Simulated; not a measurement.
An input (plane waves, PAW) for IrO2 (CdI2-type structure) that has something wrong with it:

```yaml
crystal:
  lattice:
    - [3.148146935183, 0.0, 0.0]
    - [-1.574073467592, 2.726375220715, 0.0]
    - [0.0, 0.0, 5.1525199311]
  atoms:
    - { symbol: IRx, position: [0.0, 0.0, 0.0], spin: 1.0 }
    - { symbol: O, position: [0.3333333333333, 0.6666666666667, 0.1729713568] }
    - { symbol: O, position: [0.6666666666667, 0.3333333333333, 0.8270286432] }
basis:
  ecutwfc: 420
  ecutrho_ratio: 4
kpoints:
  mp_grid: { grid: [12, 12, 8] }
hamiltonian:
  xc: pbe
scf:
  occupations: { method: gaussian, width: 0.05 }
  max_iter: 75
output:
  forces: true
  stress: true
magnetization:
  spin_polarized: true
```

Launched as:
```sh
dft run input.yaml --threads 2 --pin off --max-ram 2662MiB --backend cpu --events-out ev --progress --plain --runs-dir out
```

**Question.** What is wrong with it?

**Answer.** An unknown element. Against the sound input: crystal.atoms[0].symbol: "Ir" → "IRx" (the cap on iterations is only a precaution).

What the program printed:

```
Error: YAML parse error: error: line 7 column 17: `IRx` is not an element symbol (H … Og, case-exact)
```

The input was refused before any iteration. Run time: 0.02 s on 2 threads of Arm Neoverse V2 (shared host), peak memory 0.02 GiB. The run before the change (PBE, 420 eV, 12×12×8 mesh) gave:

| run | P (GPa) | gap on the mesh (eV) | cell moment (μB) | largest force component (eV/Å) |
| --- | --- | --- | --- | --- |
| sound | 0.0 | metal | 0.20 | 0.001 |

The two runs also differ in their start: the sound one had the moments 0.10, 0.00, 0.00 μB typed, and went on from the state of an earlier run.

This is a trial structure; measured cells of the compound in the Crystallography Open Database are in space group P42/mnm.

Of that run: The run wasn't fully tested for a lower electronic state. So small a moment in a metal hangs on mesh and smearing, and semilocal functionals can overstate it, so the real crystal may have none. The structure is built of weakly bound layers, and this functional has no dispersion term, so their spacing and all that hangs on it (volume, the soft elastic constants, low modes, dielectric constants) are poorly given.
